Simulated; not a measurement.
# Band table of BiTeBr

```yaml
crystal:
  lattice:
    - [4.16272, 0.00000, 0.00000]
    - [-2.08136, 3.60502, 0.00000]
    - [0.00000, 0.00000, 6.20225]
  atoms:
    - { symbol: Bi, position: [0.00000, 0.00000, 0.00708] }
    - { symbol: Te, position: [0.33333, 0.66667, 0.29033] }
    - { symbol: Br, position: [0.66667, 0.33333, 0.70258] }
```

The base volume is that of a database entry, with shape and atoms relaxed on PAW files at held volume, so it needn't be at zero pressure; the structure needn't be the stable phase, at rest or compressed.

Level of theory: DFT with PBEsol, scalar-relativistic, in the program; a Γ-centred 8×8×4 k mesh, Fermi–Dirac smearing of 0.03 eV, no spin polarisation. LAPW: all electrons, basis error target 1 meV/atom.

This run: volume at 0.85 of the series' base cell.

Spin–orbit coupling is left out, which matters for the heavy atoms.

Path points, in fractions of the reciprocal vectors: Γ (0.000, 0.000, 0.000), M (0.500, 0.000, 0.000), K (0.333, 0.333, 0.000), A (0.000, 0.000, 0.500), L (0.500, 0.000, 0.500), H (0.333, 0.333, 0.500). Levels in eV from the valence-band top; bands 30 to 50, counted from the lowest band of the run. The gap is 0.90 eV, the pressure 2.90 GPa.

```
# k(1/Å) point b30 b31 b32 b33 b34 b35 b36 b37 b38 b39 b40 b41 b42 b43 b44 b45 b46 b47 b48 b49 b50
0.000 Γ -22.94 -22.94 -22.92 -22.92 -22.92 -15.32 -12.60 -9.11 -2.50 -2.46 -2.46 -1.34 -1.03 -1.03 1.60 2.22 2.22 6.17 6.78 7.14 7.64
0.145 - -22.94 -22.94 -22.92 -22.92 -22.92 -15.29 -12.55 -9.12 -3.07 -2.56 -2.56 -1.13 -1.03 -0.87 1.76 1.99 2.26 6.01 6.71 6.99 7.50
0.290 - -22.94 -22.93 -22.92 -22.92 -22.92 -15.21 -12.42 -9.15 -3.80 -3.06 -2.80 -1.09 -1.06 -0.66 1.51 2.36 2.36 5.34 6.36 7.48 7.69
0.436 - -22.95 -22.93 -22.92 -22.91 -22.91 -15.08 -12.20 -9.28 -4.36 -3.57 -3.08 -1.55 -1.12 -0.62 1.44 2.41 2.87 4.69 6.56 7.87 8.15
0.581 - -22.95 -22.93 -22.93 -22.91 -22.91 -14.96 -11.92 -9.52 -4.62 -3.98 -3.32 -2.28 -1.19 -0.65 1.46 2.39 3.34 4.18 7.29 8.64 8.65
0.726 - -22.96 -22.93 -22.93 -22.91 -22.91 -14.86 -11.63 -9.82 -4.59 -4.23 -3.49 -2.98 -1.25 -0.68 1.42 2.35 3.67 3.90 8.12 9.26 9.65
0.871 M -22.96 -22.93 -22.93 -22.91 -22.91 -14.82 -11.49 -9.98 -4.51 -4.28 -3.54 -3.32 -1.27 -0.70 1.39 2.34 3.68 3.95 8.50 9.64 10.15
0.955 - -22.96 -22.93 -22.93 -22.91 -22.91 -14.82 -11.47 -10.00 -4.49 -4.26 -3.59 -3.28 -1.46 -0.78 1.60 2.41 3.76 3.95 8.43 9.51 10.04
1.039 - -22.96 -22.93 -22.93 -22.91 -22.91 -14.81 -11.41 -10.07 -4.44 -4.21 -3.67 -3.20 -1.88 -1.03 2.11 2.62 3.93 4.03 8.20 9.10 9.93
1.123 - -22.95 -22.93 -22.92 -22.91 -22.91 -14.80 -11.30 -10.18 -4.36 -4.13 -3.74 -3.12 -2.34 -1.39 2.71 2.88 3.94 4.39 7.80 8.53 9.73
1.207 - -22.95 -22.94 -22.92 -22.91 -22.91 -14.78 -11.16 -10.33 -4.27 -4.04 -3.75 -3.07 -2.74 -1.76 3.07 3.32 3.94 4.93 7.33 7.93 9.45
1.291 - -22.95 -22.94 -22.92 -22.91 -22.91 -14.77 -10.99 -10.51 -4.19 -3.93 -3.70 -3.25 -2.86 -2.06 3.21 3.71 3.93 5.63 6.88 7.34 9.22
1.375 K -22.95 -22.94 -22.92 -22.92 -22.91 -14.76 -10.87 -10.63 -4.16 -3.83 -3.72 -3.36 -2.87 -2.17 3.25 3.85 3.91 6.15 6.77 6.83 9.14
1.542 - -22.95 -22.94 -22.92 -22.91 -22.91 -14.79 -11.24 -10.25 -4.29 -4.15 -3.41 -3.22 -2.60 -1.92 3.13 3.60 3.71 5.60 5.91 8.46 9.41
1.710 - -22.95 -22.93 -22.92 -22.92 -22.91 -14.88 -11.68 -9.76 -4.44 -4.34 -3.04 -2.76 -2.00 -1.44 2.82 2.97 3.36 5.19 5.42 8.73 9.97
1.878 - -22.95 -22.93 -22.92 -22.92 -22.91 -15.02 -12.07 -9.38 -4.39 -4.07 -2.74 -2.11 -1.40 -0.93 2.10 2.63 2.94 5.02 5.50 8.29 8.92
2.045 - -22.94 -22.93 -22.92 -22.92 -22.91 -15.17 -12.36 -9.18 -3.92 -3.49 -2.55 -1.52 -0.99 -0.60 1.61 2.34 2.52 5.28 5.98 7.80 7.83
2.213 - -22.94 -22.94 -22.92 -22.92 -22.92 -15.28 -12.54 -9.12 -3.16 -2.76 -2.45 -1.22 -0.91 -0.86 1.79 1.95 2.29 5.92 6.64 7.06 7.48
2.381 Γ -22.94 -22.94 -22.92 -22.92 -22.92 -15.32 -12.60 -9.11 -2.50 -2.46 -2.46 -1.34 -1.03 -1.03 1.60 2.22 2.22 6.17 6.78 7.14 7.64
2.465 - -22.94 -22.94 -22.92 -22.92 -22.92 -15.32 -12.62 -9.07 -2.62 -2.46 -2.46 -1.22 -1.01 -1.01 1.57 2.18 2.18 6.16 6.52 7.49 7.49
2.550 - -22.94 -22.94 -22.92 -22.92 -22.92 -15.30 -12.69 -8.96 -2.88 -2.47 -2.47 -0.97 -0.97 -0.96 1.47 2.10 2.10 5.92 6.56 7.22 7.22
2.634 - -22.94 -22.94 -22.92 -22.92 -22.92 -15.28 -12.78 -8.81 -3.17 -2.48 -2.48 -0.91 -0.91 -0.65 1.33 1.98 1.98 5.61 6.84 6.98 6.98
2.719 - -22.94 -22.94 -22.92 -22.92 -22.92 -15.25 -12.86 -8.66 -3.42 -2.49 -2.49 -0.85 -0.85 -0.35 1.16 1.86 1.86 5.38 6.80 6.80 7.16
2.803 - -22.94 -22.94 -22.92 -22.92 -22.92 -15.23 -12.92 -8.55 -3.60 -2.50 -2.50 -0.80 -0.80 -0.11 0.99 1.77 1.77 5.24 6.69 6.69 7.40
2.887 A -22.94 -22.94 -22.92 -22.92 -22.92 -15.23 -12.95 -8.50 -3.66 -2.50 -2.50 -0.78 -0.78 0.00 0.90 1.74 1.74 5.19 6.65 6.65 7.48
3.033 - -22.94 -22.94 -22.92 -22.92 -22.92 -15.20 -12.88 -8.57 -3.63 -2.57 -2.55 -1.47 -0.94 -0.23 1.36 1.93 2.18 5.35 6.11 6.80 7.83
3.178 - -22.94 -22.93 -22.92 -22.92 -22.92 -15.13 -12.70 -8.76 -3.59 -2.96 -2.67 -2.18 -1.29 -0.77 1.94 2.37 2.95 5.36 5.94 7.24 8.01
3.323 - -22.95 -22.93 -22.92 -22.91 -22.91 -15.03 -12.41 -9.08 -4.02 -3.34 -2.83 -2.25 -1.63 -1.29 2.26 2.80 3.21 5.09 6.67 7.68 7.92
3.468 - -22.95 -22.93 -22.93 -22.91 -22.91 -14.92 -12.03 -9.49 -4.76 -3.34 -2.99 -2.21 -1.90 -1.56 2.30 2.90 3.11 5.05 7.05 7.85 8.35
3.614 - -22.96 -22.93 -22.93 -22.91 -22.91 -14.84 -11.63 -9.92 -5.26 -3.30 -3.11 -2.36 -2.06 -1.45 2.09 2.60 3.28 5.09 6.58 8.69 9.11
3.759 L -22.96 -22.93 -22.93 -22.91 -22.91 -14.81 -11.41 -10.15 -5.43 -3.28 -3.15 -2.45 -2.12 -1.34 1.93 2.53 3.33 5.12 6.39 8.88 9.44
3.843 - -22.96 -22.93 -22.93 -22.91 -22.91 -14.80 -11.39 -10.16 -5.42 -3.53 -3.25 -2.23 -2.02 -1.32 1.93 2.58 3.22 5.19 6.34 8.99 9.37
3.927 - -22.96 -22.93 -22.93 -22.91 -22.91 -14.80 -11.33 -10.20 -5.36 -3.93 -3.54 -1.85 -1.83 -1.24 1.92 2.70 2.96 5.37 6.29 9.05 9.36
4.010 - -22.95 -22.93 -22.92 -22.91 -22.91 -14.78 -11.23 -10.26 -5.27 -4.30 -3.86 -1.70 -1.47 -1.12 1.86 2.64 2.87 5.63 6.38 8.74 9.14
4.094 - -22.95 -22.94 -22.92 -22.91 -22.91 -14.77 -11.11 -10.36 -5.15 -4.60 -4.18 -1.60 -1.21 -0.94 1.70 2.50 2.91 6.02 6.65 8.33 8.67
4.178 - -22.95 -22.94 -22.92 -22.91 -22.91 -14.76 -10.95 -10.49 -5.05 -4.75 -4.43 -1.54 -1.08 -0.77 1.50 2.46 2.90 6.54 6.98 7.84 8.30
4.262 H -22.95 -22.94 -22.92 -22.92 -22.91 -14.75 -10.84 -10.60 -5.04 -4.74 -4.57 -1.51 -1.03 -0.71 1.42 2.45 2.89 6.84 7.29 7.45 8.11
4.430 - -22.95 -22.94 -22.92 -22.91 -22.91 -14.78 -11.22 -10.24 -4.93 -4.77 -4.22 -1.62 -1.27 -0.75 1.67 2.52 2.93 6.23 6.97 7.46 7.89
4.597 - -22.95 -22.93 -22.92 -22.92 -22.91 -14.86 -11.75 -9.74 -4.64 -4.35 -3.74 -1.89 -1.76 -0.68 1.97 2.76 3.07 5.56 6.86 7.29 7.61
4.765 - -22.95 -22.93 -22.92 -22.92 -22.91 -14.97 -12.24 -9.25 -4.06 -3.74 -3.27 -2.19 -2.00 -0.57 1.92 2.94 3.34 5.25 6.33 7.70 7.84
4.933 - -22.94 -22.93 -22.92 -22.92 -22.91 -15.10 -12.62 -8.85 -3.60 -3.09 -2.81 -2.27 -1.72 -0.44 1.69 2.77 3.09 5.40 5.83 7.50 8.13
5.101 - -22.94 -22.94 -22.92 -22.92 -22.92 -15.19 -12.86 -8.59 -3.62 -2.59 -2.57 -1.60 -1.06 -0.23 1.37 2.11 2.24 5.40 5.99 6.86 7.88
5.268 A -22.94 -22.94 -22.92 -22.92 -22.92 -15.23 -12.95 -8.50 -3.66 -2.50 -2.50 -0.78 -0.78 0.00 0.90 1.74 1.74 5.19 6.65 6.65 7.48
```

Timing: the run behind this (3 atoms in its input) took 87 s of wall time on one thread of Arm Neoverse V2, with a peak memory of 0.44 GiB. Command: `dft run input.yaml --threads 1 --pin off --max-ram 3072MiB --backend cpu --events-out ev --progress --plain --runs-dir out`. The host was shared, and the program was a development build.
